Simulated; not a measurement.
The calculation used an electronic-structure code, DFT PBE, scalar-relativistic, plane waves, PAW. Settings: cutoff 420 eV, Γ-centred meshes spaced at most about 0.3 Å⁻¹, and about 0.25 Å⁻¹ or finer for metals (2π included), Gaussian smearing. No spin polarisation in the final relaxations.

All energies are static (0 K, no zero-point motion).

Two relaxed structures of Zn5S:

A.

```yaml
crystal:
  lattice:
    - [7.97319, 0.00000, 0.00000]
    - [0.00000, 7.97319, 0.00000]
    - [0.00000, 0.00000, 9.07072]
  atoms:
    - { symbol: Zn, position: [0.50000, 0.50000, 0.73730] }
    - { symbol: Zn, position: [0.50000, 0.50000, 0.26270] }
    - { symbol: Zn, position: [0.00000, 0.50000, 0.50000] }
    - { symbol: Zn, position: [0.50000, 0.00000, 0.50000] }
    - { symbol: Zn, position: [0.50000, 0.50000, 0.00000] }
    - { symbol: S, position: [0.50000, 0.50000, 0.50000] }
```

B.

```yaml
crystal:
  lattice:
    - [0.00000, 3.67532, 3.67532]
    - [3.67532, 0.00000, 3.67532]
    - [3.67532, 3.67532, 0.00000]
  atoms:
    - { symbol: Zn, position: [0.37545, 0.37545, 0.87364] }
    - { symbol: Zn, position: [0.37545, 0.87364, 0.37545] }
    - { symbol: Zn, position: [0.87364, 0.37545, 0.37545] }
    - { symbol: Zn, position: [0.37545, 0.37545, 0.37545] }
    - { symbol: Zn, position: [0.75000, 0.75000, 0.75000] }
    - { symbol: S, position: [0.00000, 0.00000, 0.00000] }
```

**Question.** Which would you expect to be lower, and how large is the difference?

**Answer.** B is lower, by 0.35 eV/atom. A has space group P4/mmm (No. 123), 96.1 Å³/atom and a gap of 1.86 eV on its mesh; B has space group F-43m (No. 216), 16.5 Å³/atom and no gap. Counting Zn atoms around S (those within 1.25 times the shortest such distance or 1.15 times the sum of covalent radii, 1.27 where that leaves under three; the shortest distance is added where it exceeds 1.18 times the sum of covalent radii), A has S 2 and B has S 16 from 3.0 Å. Even the lower one lies +0.22 eV/atom against the reference forms of the elements (uncorrected), so neither is stable at this level. In A, Zn on a site of symmetry 4mm is surrounded by 1 S at 2.15 Å, 1 Zn at 2.38 Å, 1 Zn at 4.30 Å, 4 Zn at 4.53 Å and 1 Zn at 4.77 Å; around Zn on a site of symmetry mmm lie 2 S at 3.99 Å and 4 Zn at 4.53 Å (long against covalent radii, as for large ions); S is surrounded by 2 Zn at 2.15 Å and 4 Zn at 3.99 Å; 1 more site not described. In B, around Zn on a site of symmetry 3m lie 6 Zn at 2.59–2.61 Å, 3 Zn at 3.05 Å and 3 S at 3.05 Å; around Zn on a site of symmetry -43m lie 12 Zn at 3.05 Å and 4 S at 3.18 Å; S has 16 Zn at 3.05–3.18 Å. Both come from invented guesses. A third cell relaxed alike, in P-62m, lies 86 meV/atom below the lower of the two.

No dispersion correction is applied, so the spacing and binding between layers, chains or molecules are poorly described (P4/mmm), and this can change margins and order among such cells. Kohn–Sham gaps at this level usually fall short of measured ones. Cells relaxed within their symmetry can be saddle points.

Timing: 3 of the runs behind this (PBE cell relaxation; inputs of 6 atoms) took 2 to 3.2 min of wall time each, on one thread of AMD EPYC (Zen 3). Launch command: `dft run input.yaml --threads 1 --pin off --max-ram 2560MiB --backend cpu --events-out ev --progress --plain --runs-dir out`. The hosts were shared, so the times are rough. The program was a development build.
